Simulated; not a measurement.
Theory: DFT PBE, scalar-relativistic, plane waves, PAW. All cells share a 420 eV cutoff and Γ-centred k meshes spaced at most about 0.3 Å⁻¹ (about 0.25 or finer for metals, 2π included). Spin is collinear in cells that carry moments; the others ran without spin or lost their moments.

Each guess is relaxed in cell and atoms at zero pressure, on a coarse mesh first where it starts far from rest and then on a converged one. The steps can't lower the symmetry of the start, but it can rise. Energies are static (0 K, no zero-point motion).

Two unrelaxed guesses for Ca₃Si₂N:

A.

```
Ca Si N
1.0
     5.07139    0.00000    0.00000
     0.00000    5.07139    0.00000
     0.00000    0.00000    4.61581
Ca Si N
3 2 1
Direct
  0.00000 0.00000 0.65827
  0.50000 0.00000 0.21361
  0.00000 0.50000 0.21361
  0.50000 0.00000 0.63332
  0.00000 0.50000 0.63332
  0.00000 0.00000 0.04725
```

B.

```
Ca Si N
1.0
     4.49380    0.00000    0.00000
     0.00000    4.49380    0.00000
     0.00000    0.00000    5.52453
Ca Si N
3 2 1
Direct
  0.00000 0.50000 0.50000
  0.50000 0.00000 0.50000
  0.00000 0.00000 0.50000
  0.00000 0.00000 0.86808
  0.00000 0.00000 0.13192
  0.50000 0.50000 0.50000
```

Question: Do they relax into the same structure? If not, which is lower?

Answer: No. A ends lower, by 1.22 eV/atom. A: P4mm at 19.8 Å³/atom → P4mm at 25.4 Å³/atom; B: P4/mmm at 18.6 Å³/atom → P4/mmm at 36.6 Å³/atom. Counting Ca or Si atoms around N (for each partner element, those within 1.25 times its shortest distance or 1.15 times the sum of covalent radii, where it is the nearest in units of that sum or under 1.3), the end of A has N 5 and the end of B has N 4. The end of B holds Si–Si pairs (shortest 2.18 Å); in the end of A the shortest Si–Si distance is 3.01 Å. End of A. Conventional cell: a = 4.262 Å, c = 8.383 Å. Around Ca on a site of symmetry 4mm lie 1 N at 2.27 Å and 4 Si at 3.07 Å; Si has 3 Ca at 2.99–3.07 Å and 4 Si at 3.01 Å; around N lie 5 Ca at 2.27–2.32 Å; 1 more site not described. End of B. Conventional cell: a = 5.447 Å, c = 7.407 Å. Ca on a site of symmetry mmm is surrounded by 2 Ca at 2.72 Å and 2 N at 2.72 Å; Si is surrounded by 1 Si at 2.18 Å and 1 Ca at 2.62 Å; N has 4 Ca at 2.72 Å; 1 more site not described.

Ends held by symmetry can be saddle points. Neither end is the lowest form computed: that has space group P4mm (No. 99) and lies 117 meV/atom below the better end. A magnetic state wasn't ruled out in cells without spin, among them P4mm. Another magnetic order may lie lower. Some candidate types were left out of the draw beforehand, so a known form may be missing.
